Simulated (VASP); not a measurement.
# Pt: self-consistent run

Pt, I4/mmm (no. 139), 1 atom in the cell. PBEsol, spin-orbit coupling; PAW potentials Pt (PBE set).

What the run is for: stress.

## Input

INCAR:
```
SYSTEM = Pt
GGA      = PS             ! functional
LSORBIT  = .TRUE.         ! spin-orbit coupling
MAGMOM   = 0 0 0          ! initial moments
LORBIT   = 11             ! projections on sites
ISMEAR   = 1              ! smearing method
SIGMA    = 0.05           ! smearing width, eV
LWAVE    = .FALSE.        ! write WAVECAR
LCHARG   = .FALSE.        ! write CHGCAR
ISIF     = 2              ! what is computed and relaxed
PREC     = Accurate       ! precision mode
LASPH    = .TRUE.         ! aspherical terms in the spheres
LREAL    = .FALSE.        ! projectors in reciprocal space
ALGO     = Normal         ! electronic algorithm
EDIFF    = 1E-8           ! SCF threshold, eV
NELM     = 200            ! most SCF steps
GGA_COMPAT= .FALSE.      
ENCUT    = 510            ! plane-wave cutoff, eV
LMAXMIX  = 4              ! l up to which the mixer works
```

KPOINTS:
```
Automatic mesh
0
Gamma
  23 23 23
  0 0 0
```

POSCAR:
```
Pt
1.0
    0.0000000000      1.9609000000      1.9412910000
    1.9609000000      0.0000000000      1.9412910000
    1.9609000000      1.9609000000      0.0000000000
Pt
1
Direct
    0.0000000000      0.0000000000      0.0000000000
```

Commands:
```
cat potpaw_PBE.64/Pt/POTCAR > POTCAR
mpirun -np 1 vasp_ncl > vasp.out
```

## Result

- Pressure (GPa): 2.36
- Magnetisation (muB): 0.000, 0.000, 0.000
- Gap on the mesh (eV): 0.000
- Fermi level (eV): 11.341

VASP 6.6.1 took 351 s on 1 core (Intel Xeon Platinum 8259CL @ 2.50GHz (Skylake/Cascade Lake)), a shared host.
